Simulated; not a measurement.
Method: DFT PBE, scalar-relativistic, plane waves, PAW. Settings: cutoff 420 eV, Γ-centred meshes spaced at most about 0.3 Å⁻¹, and about 0.25 Å⁻¹ or finer for metals (2π included), Gaussian smearing. Spin is collinear in cells that carry moments; the others ran without spin or lost their moments.

Each guess is relaxed in cell and atoms at zero pressure, on a coarse mesh first where it starts far from rest and then on a converged one. The steps can't lower the symmetry of the start, but it can rise. Energies are static (0 K, no zero-point motion).

Two unrelaxed guesses for TiSiTe₄:

A.

```
Ti Si Te
1.0
     3.06851   -3.65577    0.00000
     3.06851    3.65577    0.00000
     0.00000    0.00000    6.14302
Ti Si Te
1 1 4
Direct
  0.00000 0.00000 0.00000
  0.50000 0.50000 0.50000
  0.60404 0.39596 0.00000
  0.10421 0.89579 0.50000
  0.89579 0.10421 0.50000
  0.39596 0.60404 0.00000
```

B.

```
Ti Si Te
1.0
     4.88303    0.00000    0.00000
    -2.44151    4.22883    0.00000
     0.00000    0.00000    8.77539
Ti Si Te
1 1 4
Direct
  0.00000 0.00000 0.13650
  0.00000 0.00000 0.47748
  0.50000 0.00000 0.30580
  0.00000 0.50000 0.30580
  0.50000 0.50000 0.30580
  0.00000 0.00000 0.70762
```

Question: Where do they end, and which end is lower?

Answer: A ends lower, by 203 meV/atom. A: Cmmm at 23.0 Å³/atom → Cmmm at 25.3 Å³/atom; B: P6mm at 30.2 Å³/atom → P6mm at 40.4 Å³/atom. The shortest distance is 2.99 Å (Ti–Te) in the end of A and 2.35 Å (Si–Te) in the end of B. End of A. Conventional cell: a = 5.098 Å, b = 11.522 Å, c = 5.176 Å. Ti has 8 Te at 2.99–3.03 Å; Si is surrounded by 8 Te at 2.99–3.02 Å; Te on its first site is surrounded by 2 Ti at 2.99 Å, 2 Si at 3.02 Å and 1 Te at 3.11 Å; 1 more site not described. End of B. Conventional cell: a = 6.119 Å, c = 7.483 Å. Ti has 1 Si at 2.42 Å, 1 Te at 2.72 Å and 6 Te at 3.15 Å; around Si lie 1 Te at 2.35 Å, 1 Ti at 2.42 Å and 6 Te at 3.48 Å; Te on a site of symmetry 2mm has 4 Te at 3.06 Å, 2 Ti at 3.15 Å and 2 Si at 3.48 Å; 1 more site not described.

Ends held by symmetry can be saddle points. Neither end is the lowest form computed: that has Ti and Si ordered on rutile sites, space group Cmmm (No. 65) and lies 238 meV/atom below the better end. Even the lowest of the cells shown lies +0.09 eV/atom against the elements. No dispersion correction is applied, so the spacing and binding between layers, chains or molecules are poorly described (Cmmm), and this can change margins and order among such cells. These runs have no spin–orbit coupling, which can matter for Te. The magnetic state reached may not be the lowest. Some structure types and database cells were kept out of the candidates from the start, so a known form may be missing.
